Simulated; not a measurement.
# Nb started on a Na site and a F vacancy, 5.18 Å apart on the ideal sites in rocksalt NaF, 63 atoms, charge 0

All numbers come from an electronic-structure code (PAW, plane waves, no spin–orbit coupling) at the single k point (¼, ¼, ¼) without its symmetry partners. The atoms were relaxed with PBEsol in a fixed cell; other functionals are single points on those atoms unless said otherwise. The valence top and gap of the host come from its small cell on a dense mesh, with the band extrema sought between the mesh points, lined up by the mean potential, PBEsol gap 6.20 eV, HSE06 gap 8.50 eV.

Cell: a = 9.260 Å, b = 9.260 Å, c = 9.260 Å, α = 90.00°, β = 90.00°, γ = 90.00°.

Nearest atoms after relaxation, from the placed atom (for vacancies from the middle of the vacant sites): F at 2.20 Å, F at 2.20 Å, F at 2.22 Å, F at 2.22 Å, F at 2.22 Å, F at 2.23 Å, Na at 3.32 Å, Na at 3.32 Å.

Chemical potentials μ are those of reference phases of the elements at zero temperature by the same functional (the usual solids, diamond for C, grey Sn, and the molecules H2, N2, O2, F2, Cl2, Br2 and S8).

```csv
functional,E(defect) − E(host) − Σ nμ + q·E_VBM (eV),monopole (eV),alignment (eV),formation energy at E_F = VBM (eV),moment (μB),"wall time, shared host"
PBEsol,12.16,0.00,0.00,12.16,3.0,11 s on NVIDIA GB300 (relaxation)
HSE06,11.93,0.00,0.00,11.93,3.0,36 s on NVIDIA GB300
```

HSE06 one-electron levels near the gap (the ten most localised at most), from the host's valence top:

```tsv
level (eV)	spin	filling	atoms sharing it	element of the atom with most weight
5.80	up	1.00	1.8	Nb
5.86	up	1.00	1.8	Nb
5.87	up	1.00	1.8	Nb
7.50	down	1.00	11.3	Na
7.52	up	1.00	11.9	Na
```

All elements are taken at their own reference at once; growth conditions shift these energies, within the limits that competing phases set.

One k point and a cell of this size can leave errors of several tenths of an eV in such numbers.
